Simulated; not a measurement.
**TiTe: the effect of target pressure**

TiTe:

```
Ti Te
1.0
     3.63109    0.00000    0.00000
     0.00000    3.63109    0.00000
     0.00000    0.00000    3.63109
Ti Te
1 1
Direct
  0.00000 0.00000 0.00000
  0.50000 0.50000 0.50000
```

The cell comes from a database or a generator and needn't be the stable form of this composition.

Alike in all runs:

| Quantity | Value |
| --- | --- |
| Program | unnamed code |
| Task | relaxation of cell and atoms |
| Functional | PBEsol |
| Potentials or basis | built-in PAW |
| Cutoff | 420 eV (not typed: the program's choice for these potentials) |
| k mesh | 7 × 7 × 7 |
| Occupations | fermi-dirac, width 0.05 eV |
| Spin | no spin polarisation |

Each run relaxes the cell or the atoms first.

```csv
target pressure,relaxed volume (Å³/atom)
0 GPa,19.27
2 GPa,18.93
5 GPa,?
10 GPa,17.81
20 GPa,16.79
30 GPa,15.99
```

**Question.** What does the run with target pressure 5 GPa give?

**Answer.** Relaxed volume 18.47 Å³/atom.

Worked out: In Murnaghan's law V^(-B') rises as a straight line in P. The other rows fit best with B' = 4.0, V0 = 19.27 Å³/atom and B0 = 108 GPa, which gives 18.47 Å³/atom at 5 GPa, against the run's 18.47.

Caveats: the volume moved by over 15 %; the plane-wave basis is chosen anew once the cell has moved, so the energies of steps on either side of that aren't comparable; the PAW data sets come from PBE, with cores solved anew for the run's functional, which leaves a small shift of forces and pressure.

Timing: 6 timed runs behind this (PBEsol cell relaxation; inputs of 2 atoms) took 5 to 6.1 s of wall time each (median 5.4 s), on 2 threads of Arm Neoverse V1. Launch command: `dft run input.yaml --threads 2 --pin off --max-ram 5632MiB --backend cpu --events-out ev --progress --plain --runs-dir out`. The hosts were shared, and the program was a development build.
